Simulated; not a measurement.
These are results of an electronic-structure code, DFT PBE, scalar-relativistic, plane waves, PAW, not measurements. Settings: cutoff 420 eV, Γ-centred meshes spaced at most about 0.3 Å⁻¹, and about 0.25 Å⁻¹ or finer for metals (2π included), Gaussian smearing. Spin is collinear in cells that carry moments; the others ran without spin or lost their moments.

These are static total energies at zero pressure.

Two relaxed structures of Ti3Al4Ni:

A. (no moments)

Space group P4/mmm (No. 123). a = 2.837 Å, b = 2.837 Å, c = 15.102 Å, α = 90.00°, β = 90.00°, γ = 90.00°
```csv
atom,site,symmetry,x,y,z
Ti,1a,4/mmm,0.0000,0.0000,0.0000
Ti,2g,4mm,0.0000,0.0000,0.2693
Al,2h,4mm,0.5000,0.5000,0.1347
Al,2h,4mm,0.5000,0.5000,0.4016
Ni,1b,4/mmm,0.0000,0.0000,0.5000
```

B. (parallel moments up to 0.5 μB, small opposite ones on other atoms)

Space group P4/mmm (No. 123). a = 4.006 Å, b = 4.006 Å, c = 7.641 Å, α = 90.00°, β = 90.00°, γ = 90.00°
```
atom  site  symmetry       x       y       z
  Ti    1c     4/mmm  0.5000  0.5000  0.0000
  Al    4i      2mm.  0.0000  0.5000  0.7360
  Ti    1a     4/mmm  0.0000  0.0000  0.0000
  Ti    1d     4/mmm  0.5000  0.5000  0.5000
  Ni    1b     4/mmm  0.0000  0.0000  0.5000
```

Question: Which placement of the atoms is lower in energy, and by how much?

Answer: A is lower, by 101 meV/atom. The two share one framework of sites and differ in which element sits where. A has space group P4/mmm (No. 123), 15.2 Å³/atom and no gap on its mesh; B has space group P4/mmm (No. 123), 15.3 Å³/atom and no gap. Counting all near atoms (those within 1.25 times the shortest distance at each site; a plus sign parts nearer from farther groups; a slash parts the counts of unlike sites), A has Ti 12/12+1, Al 12/4+9, Ni 8+4 and B has Ti 12, Al 12, Ni 12. Their magnetic states differ too. In A, Ti on a site of symmetry 4/mmm is surrounded by 4 Ti at 2.84 Å and 8 Al at 2.86 Å; Al on its first site is surrounded by 4 Al at 2.84 Å and 8 Ti at 2.86 Å; around Ni lie 8 Al at 2.50 Å and 4 Ni at 2.84 Å; 2 more sites not described. In B, Ti on its first site is surrounded by 4 Ti at 2.83 Å and 8 Al at 2.84 Å; Al is surrounded by 2 Ni at 2.69 Å, 6 Ti at 2.69–2.84 Å and 4 Al at 2.83 Å; around Ni lie 8 Al at 2.69 Å and 4 Ti at 2.83 Å; 2 more sites not described. Both come from invented guesses. Shaken at random and relaxed again, A came back.

The magnetic state reached may not be the lowest.
